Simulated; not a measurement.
# ThGe2 (AlB2 type): how the settings move a single-point run

Aim: see which settings change the result for ThGe2 (AlB2 type), by how much, and at what cost.

Computed with an electronic-structure code (reference: DFT PBEsol, scalar-relativistic, plane waves, PAW, unless a step's input says otherwise).

3 further runs of the same task are left out: 1 that didn't finish, 2 set aside as unsound or not needed.

**1. Starting point**

Symmetry: P6/mmm, No. 191, hexagonal system. Conventional cell: a = 4.378 Å, b = 4.378 Å, c = 3.997 Å, α = 90.00°, β = 90.00°, γ = 120.00°. Th (site symmetry 6/mmm) has 12 Ge at 3.22 Å as nearest neighbours. Around Ge (site symmetry -6m2) lie 3 Ge at 2.53 Å.

As a file:

```
Th Ge
1.0
     4.37795    0.00000    0.00000
    -2.18898    3.79142    0.00000
     0.00000    0.00000    3.99722
Th Ge
1 2
Direct
  0.00000 0.00000 0.00000
  0.33333 0.66667 0.50000
  0.66667 0.33333 0.50000
```

**2. The reference run**

File input.yaml:

```yaml
crystal:
  lattice:
    - [4.3779523034, 0.0, 0.0]
    - [-2.1889761517, 3.7914179113, 0.0]
    - [0.0, 0.0, 3.9972209263]
  atoms:
    - { symbol: Th, position: [0.0, 0.0, 0.0] }
    - { symbol: Ge, position: [0.3333333333, 0.6666666667, 0.5] }
    - { symbol: Ge, position: [0.6666666667, 0.3333333333, 0.5] }
basis:
  ecutwfc: 420
  ecutrho_ratio: 4
kpoints:
  mp_grid: { grid: [8, 8, 8] }
  band_path:
    path:
      - [[0.0, 0.0, 0.0], [0.5, 0.0, 0.0], [0.33333333, 0.33333333, 0.0], [0.0, 0.0, 0.0], [0.0, 0.0, 0.5], [0.5, 0.0, 0.5], [0.33333333, 0.33333333, 0.5], [0.0, 0.0, 0.5]]
      - [[0.5, 0.0, 0.5], [0.5, 0.0, 0.0]]
      - [[0.33333333, 0.33333333, 0.5], [0.33333333, 0.33333333, 0.0]]
    npoints: 14
hamiltonian:
  xc: pbesol
scf:
  occupations: { method: gaussian, width: 0.05 }
  n_extra_bands: 13
output:
  forces: true
  stress: true
  eigenvalues: true
  populations: true
  hubbard: { sites: [{ species: Th, l: f }] }
  dos: { projected: true, de: 0.02, nscf_kmesh: { grid: [12, 12, 12] } }
  bader: false
  write_density: true
  write_potential: true
  elf: true
  volumetric_format: npy
```

Launch:

```console
$ dft run input.yaml --threads 4 --pin off --max-ram 4096MiB --backend cpu --events-out ev --progress --plain --runs-dir out
```

From the output:

```text
[...]
Basis set: ecut = 420 eV, 1315 PW (Γ), exchange–correlation on 60×60×54 points (8 copies of the dense FFT grid, shifted against one another)
[...]
k-points: 50 of 512
[...]
SCF iter   1: F=—  HF=-21564.846218 eV  |F-HF|=—  |Δ(HF+E_count)|=         —  Δρ=3.78e-3  dr2=1.77e-2  ethr=1.77e-3  ⟨swp⟩=5.5  Hψ=6550  notcnv=0  defer=55
preconditioner: auto → Kerker (q_TF=auto, 2.508 Å⁻¹)  [metal: Δε(μ)=0.048 eV  Ē_g=20.089 eV  σ=0.050 eV  W_gap=0.47  n_scr=20 (ndim 8)  ℏωp=28.1 eV  f_vac=0.000  D(μ)=1.41/eV (n_scr^D=8)]
SCF iter   2: F=—  HF=-21564.842069 eV  |F-HF|=—  |Δ(HF+E_count)|=   4.15e-3  Δρ=2.40e-3  dr2=7.42e-3  ethr=4.42e-5  ⟨swp⟩=2.0  Hψ=2307  notcnv=0  defer=116
[...]
SCF iter   6: F=—  HF=-21564.839602 eV  |F-HF|=—  |Δ(HF+E_count)|=   6.26e-5  Δρ=8.56e-5  dr2=3.92e-6  ethr=1.04e-7  ⟨swp⟩=2.0  Hψ=2347  notcnv=0  defer=116
SCF iter   7: F=-21564.839598 eV  HF=-21564.839598 eV  |F-HF|=6.34e-8  |Δ(HF+E_count)|=   3.08e-6  Δρ=8.35e-6  dr2=9.48e-8  ethr=2.50e-10  ⟨swp⟩=11.7  Hψ=11474  notcnv=0
[...]
SCF converged after 7 iterations
Free energy (F): -21564.839598 eV
[...]
E sigma→0 (E₀):  -21564.838705 eV
[...]
Fermi energy:    13.988405 eV
[...]
  P = ⅓ Tr σ = -0.0000 GPa (-0.000 kbar)
[...]
```

Run time: 10 s. Hardware: 4 threads of Arm Neoverse N1, shared host; peak memory 0.48 GiB.

**3. Changing settings: ecutrho_ratio 9**

File input.yaml:

```yaml
crystal:
  lattice:
    - [4.377952303399, 0.0, 0.0]
    - [-2.1889761517, 3.7914179113, 0.0]
    - [0.0, 0.0, 3.9972209263]
  atoms:
    - { symbol: Th, position: [0.0, 0.0, 0.0] }
    - { symbol: Ge, position: [0.3333333333333, 0.6666666666667, 0.5] }
    - { symbol: Ge, position: [0.6666666666667, 0.3333333333333, 0.5] }
basis:
  ecutwfc: 420
  ecutrho_ratio: 9
kpoints:
  mp_grid: { grid: [8, 8, 8] }
hamiltonian:
  xc: pbesol
scf:
  occupations: { method: gaussian, width: 0.05 }
output:
  forces: true
  stress: true
```

Launch:

```console
$ dft run input.yaml --threads 4 --pin off --max-ram 4096MiB --backend cpu --events-out ev --progress --plain --runs-dir out
```

Log, cut to the lines that bear on the results:

```text
Warning: RAYON_NUM_THREADS=4 ignored (pool sized by the plan → 4); use --threads N
[...]
Pseudopotentials: kind: paw
Pseudopotential: Th, paw, valence charge 12, recommended cutoff 420 eV (normal), Th.paw
Pseudopotential: Ge, paw, valence charge 14, recommended cutoff 420 eV (normal), Ge.paw
Functional definition: PBEsol
[...]
Crystal: 3 atoms, lattice volume = 66.348 Å³
Basis set: ecut = 420 eV, 1315 PW (Γ), exchange–correlation on 90×90×90 points (8 copies of the dense FFT grid, shifted against one another)
Bands: 24, of which v1, the nominal top of the filled ones, is band 20 counted from 1 (19 counted from 0)
Symmetry: 24 space group operations
Space group: P6/mmm (ITA 191), of the structure as read, at distance tolerance 4.0e-5 Å
k-points: 50 of 512
[...]
SCF iter   1: F=—  HF=-21564.846985 eV  |F-HF|=—  |Δ(HF+E_count)|=         —  Δρ=3.79e-3  dr2=1.78e-2  ethr=1.77e-3  ⟨swp⟩=4.7  Hψ=4676  notcnv=0
[...]
SCF iter   7: F=-21564.839578 eV  HF=-21564.839578 eV  |F-HF|=9.25e-9  |Δ(HF+E_count)|=   1.31e-7  Δρ=5.66e-6  dr2=3.05e-8  ethr=2.50e-10  ⟨swp⟩=5.0  Hψ=4676  notcnv=0
[...]
SCF converged after 7 iterations
Free energy (F): -21564.839578 eV
[...]
E sigma→0 (E₀):  -21564.838684 eV
Entropy (-TS):   -0.001786 eV (-0.595 meV/atom)
Fermi energy:    13.988443 eV
[...]
--- Forces (eV/Å), atoms counted from 1 ---
  atom   1  Th     0.00000000    -0.00000000     0.00000000
  atom   2  Ge     0.00000000     0.00000000    -0.00000000
  atom   3  Ge    -0.00000000     0.00000000     0.00000000
[...]
--- Stress (GPa, compression-positive) ---
        0.001927       0.000000       0.000000
        0.000000       0.001927       0.000000
        0.000000       0.000000      -0.003165
  P = ⅓ Tr σ = 0.0002 GPa (0.002 kbar)
```

Wall time 2.5 s (4 threads of Arm Neoverse N1, shared host); peak memory 0.48 GiB.

Changing the numerical grids hardly moves the energy: 0.0 meV/atom.

**4. Variant: accuracy low**

File input.yaml:

```yaml
crystal:
  lattice:
    - [4.377952303399, 0.0, 0.0]
    - [-2.1889761517, 3.7914179113, 0.0]
    - [0.0, 0.0, 3.9972209263]
  atoms:
    - { symbol: Th, position: [0.0, 0.0, 0.0] }
    - { symbol: Ge, position: [0.3333333333333, 0.6666666666667, 0.5] }
    - { symbol: Ge, position: [0.6666666666667, 0.3333333333333, 0.5] }
basis:
  ecutwfc: 420
  ecutrho_ratio: 4
kpoints:
  mp_grid: { grid: [8, 8, 8] }
hamiltonian:
  xc: pbesol
scf:
  occupations: { method: gaussian, width: 0.05 }
output:
  forces: true
  stress: true
accuracy: low
```

Launch:

```console
$ dft run input.yaml --threads 4 --pin off --max-ram 4096MiB --backend cpu --events-out ev --progress --plain --runs-dir out
```

Log, cut to the lines that bear on the results:

```text
Warning: RAYON_NUM_THREADS=4 ignored (pool sized by the plan → 4); use --threads N
[...]
[... 4 set-up lines as earlier in the session ...]
[...]
Crystal: 3 atoms, lattice volume = 66.348 Å³
Basis set: ecut = 420 eV, 1315 PW (Γ), exchange–correlation on 60×60×54 points (8 copies of the dense FFT grid, shifted against one another)
Bands: 24, of which v1, the nominal top of the filled ones, is band 20 counted from 1 (19 counted from 0)
[... 2 set-up lines as earlier in the session ...]
k-points: 50 of 512
[...]
SCF iter   1: F=—  HF=-21564.847075 eV  |F-HF|=—  |Δ(HF+E_count)|=         —  Δρ=3.77e-3  dr2=1.77e-2  ethr=1.77e-3  ⟨swp⟩=4.7  Hψ=4675  notcnv=0
[...]
SCF iter   7: F=-21564.839598 eV  HF=-21564.839598 eV  |F-HF|=9.38e-9  |Δ(HF+E_count)|=   1.54e-7  Δρ=5.65e-6  dr2=3.05e-8  ethr=2.50e-10  ⟨swp⟩=3.1  Hψ=5448  notcnv=0
[...]
SCF converged after 7 iterations
Free energy (F): -21564.839598 eV
[...]
E sigma→0 (E₀):  -21564.838705 eV
Entropy (-TS):   -0.001786 eV (-0.595 meV/atom)
Fermi energy:    13.988443 eV
[...]
--- Forces (eV/Å), atoms counted from 1 ---
  atom   1  Th    -0.00000000    -0.00000000     0.00000000
  atom   2  Ge     0.00000000     0.00000000    -0.00000000
  atom   3  Ge    -0.00000000    -0.00000000     0.00000000
[...]
--- Stress (GPa, compression-positive) ---
        0.001934       0.000000       0.000000
        0.000000       0.001934       0.000000
        0.000000       0.000000      -0.003139
  P = ⅓ Tr σ = 0.0002 GPa (0.002 kbar)
```

Wall time 2.4 s (4 threads of Arm Neoverse N1, shared host); peak memory 0.41 GiB.

The changed input (accuracy level) leaves the energy the same to the digits printed.

**5. Changing settings: occupations.method fermi_dirac, occupations.width 0.001**

File input.yaml:

```yaml
crystal:
  lattice:
    - [4.377952303399, 0.0, 0.0]
    - [-2.1889761517, 3.7914179113, 0.0]
    - [0.0, 0.0, 3.9972209263]
  atoms:
    - { symbol: Th, position: [0.0, 0.0, 0.0] }
    - { symbol: Ge, position: [0.3333333333333, 0.6666666666667, 0.5] }
    - { symbol: Ge, position: [0.6666666666667, 0.3333333333333, 0.5] }
basis:
  ecutwfc: 420
  ecutrho_ratio: 4
kpoints:
  mp_grid: { grid: [8, 8, 8] }
hamiltonian:
  xc: pbesol
scf:
  occupations: { method: fermi_dirac, width: 0.001 }
output:
  forces: true
  stress: true
```

Launch:

```console
$ dft run input.yaml --threads 4 --pin off --max-ram 4096MiB --backend cpu --events-out ev --progress --plain --runs-dir out
```

Log, cut to the lines that bear on the results:

```text
Warning: RAYON_NUM_THREADS=4 ignored (pool sized by the plan → 4); use --threads N
[...]
[... 4 set-up lines as earlier in the session ...]
[...]
Crystal: 3 atoms, lattice volume = 66.348 Å³
Basis set: ecut = 420 eV, 1315 PW (Γ), exchange–correlation on 60×60×54 points (8 copies of the dense FFT grid, shifted against one another)
Bands: 24, of which v1, the nominal top of the filled ones, is band 20 counted from 1 (19 counted from 0)
[... 2 set-up lines as earlier in the session ...]
k-points: 50 of 512
[...]
SCF iter   1: F=—  HF=-21564.846155 eV  |F-HF|=—  |Δ(HF+E_count)|=         —  Δρ=3.79e-3  dr2=1.79e-2  ethr=1.77e-3  ⟨swp⟩=5.2  Hψ=4856  notcnv=0
[...]
SCF iter   6: F=-21564.838626 eV  HF=-21564.838627 eV  |F-HF|=6.47e-8  |Δ(HF+E_count)|=   2.52e-7  Δρ=1.16e-5  dr2=5.69e-8  ethr=2.50e-10  ⟨swp⟩=4.0  Hψ=5862  notcnv=0
[...]
SCF converged after 6 iterations
Free energy (F): -21564.838626 eV
[...]
E sigma→0 (E₀):  -21564.838613 eV
Entropy (-TS):   -0.000026 eV (-0.009 meV/atom)
Fermi energy:    13.990883 eV
[...]
--- Forces (eV/Å), atoms counted from 1 ---
  atom   1  Th    -0.00000000     0.00000000     0.00000000
  atom   2  Ge     0.00000000     0.00000000    -0.00000000
  atom   3  Ge    -0.00000000    -0.00000000     0.00000000
[...]
--- Stress (GPa, compression-positive) ---
        0.078105       0.000000       0.000000
        0.000000       0.078105       0.000000
        0.000000       0.000000      -0.039558
  P = ⅓ Tr σ = 0.0389 GPa (0.389 kbar)
```

It took 2.3 s on 4 threads of Arm Neoverse N1, shared host; peak memory 0.41 GiB.

Changing the smearing hardly moves the energy: 0.0 meV/atom.

**6. All runs together**

| run | ending | energy change | pressure (GPa) | gap (eV) | force (eV/Å) | cycles | time |
| --- | --- | --- | --- | --- | --- | --- | --- |
| reference | converged | 0 | 0.0 | 0.00 | 0.00 | 7 | 10 s |
| 1: ecutrho_ratio 9 | converged | 0.0 meV/atom | 0.0 | 0.00 | 0.00 | 7 | 2.5 s |
| 2: accuracy low | converged | 0.0 meV/atom | 0.0 | 0.00 | 0.00 | 7 | 2.4 s |
| 3: occupations.method fermi_dirac, occupations.width 0.001 | converged | 0.0 meV/atom (σ→0) | 0.0 | 0.00 | 0.00 | 6 | 2.3 s |

Times don't compare one to one where runs were asked for different outputs or read a saved state (see the inputs); cycles may leave out searches for a lower state.

Residual by cycle in the longest SCF loop of each run; runs are numbered as in the table. The quantity is the density residual dr2, in eV.

| cycle | reference | run 1 | run 2 | run 3 |
| --- | --- | --- | --- | --- |
| 1 | 0.0177 | 0.0178 | 0.0177 | 0.0179 |
| 2 | 0.00742 | 0.00744 | 0.00744 | 0.00361 |
| 3 | 4.5e-4 | 5.1e-4 | 5.0e-4 | 2.5e-4 |
| 4 | 1.5e-4 | 1.9e-4 | 1.9e-4 | 3.0e-5 |
| 5 | 4.2e-5 | 2.3e-5 | 2.3e-5 | 1.9e-6 |
| 6 | 3.9e-6 | 7.3e-7 | 7.6e-7 | 5.7e-8 |
| 7 | 9.5e-8 | 3.1e-8 | 3.1e-8 | - |

What this shows: Of the converged runs whose energies compare with the reference's, none moves it noticeably.
